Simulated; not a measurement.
InGa3P4, ordered on the zincblende lattice (P-43m) with 8 atoms a cell, relaxed with r2SCAN in a plane-wave code: space group P-43m (No. 215), cubic; conventional cell a = 5.566 Å, 21.56 Å³ an atom. Around Ga lie 4 P at 2.38 Å; around P lie 3 Ga at 2.38 Å and 1 In at 2.51 Å; around In lie 4 P at 2.51 Å. The primitive cell holds 8 atoms in 172.48 Å³. No magnetic order and no zero-point or thermal motion; the cell was built from a prototype and may be hypothetical.

Computed values: Without spin-orbit coupling PBE's valence top is a threefold level at Γ and the gap is 1.203 eV; with it the level splits into four states above two, Δ₀ = 0.100 eV apart. HSE06 (4×4×4) gives a least gap of 2.04 eV, direct. In PBE's bands the lowest conduction level rises by 0.097 eV from Γ to the point 0.0564 1/Å along Γ–X; the direct gap at Γ is 1.20 eV. r2SCAN's ε∞ is 9.56.

**Question.** If the centre of gravity stays and the conduction band doesn't move, what gap follows with spin-orbit coupling?

**Answer.** The fourfold level rises by Δ₀/3 = 0.033 eV and the twofold one falls by 2Δ₀/3, so E_g ≈ 1.203 − 0.033 = 1.170 eV. The PBE+SOC run gives 1.172 eV, +0.002 eV from the estimate.

**Question.** At what wavelength does absorption set in by HSE06, excitons left aside?

**Answer.** λ = 1239.84 eV nm/E: 608 nm for the least gap. The direct edge lies in the visible range.

**Question.** Estimate the electron mass at Γ from the rise of PBE's conduction level.

**Answer.** A parabola gives m*/mₑ = (ħ²/2mₑ) k²/ΔE = 3.810 × 0.0564²/0.097 = 0.125. The band flattens away from Γ; with E(1 + E/E_g) = ħ²k²/2m* the mass at the edge is 0.125/(1 + 0.097/1.20) = 0.116 (1/E_g is only a rough value for the bending). It is PBE's mass, and a gap that is too small makes it too light.

**Question.** What refractive index and reflectivity at normal incidence follow, below the gap and above the phonons?

**Answer.** n = √9.56 = 3.092; R = ((n − 1)/(n + 1))² = (2.092/4.092)² = 26.1 % a face.

Only the levels marked +SOC include spin-orbit coupling.

The meshes of the hybrids are coarse, so their gaps aren't converged to the digits shown.

Cost: 6 timed runs behind this (inputs of 8 atoms) took 13 s to 2 min of wall time each (median 39 s), on 4 threads of Arm Neoverse V1. Of these: PBE band structure, 13 s; PBE relaxation, 15 s; r2SCAN relaxation, 22 s; HSE06 single point, 2 min. Launch command: `dft run input.yaml --threads 4 --pin off --max-ram 6451MiB --backend cpu --events-out ev --progress --plain --runs-dir out`. Each time covers all that its run computed. The hosts were shared, so the times are rough. The program was a development build.
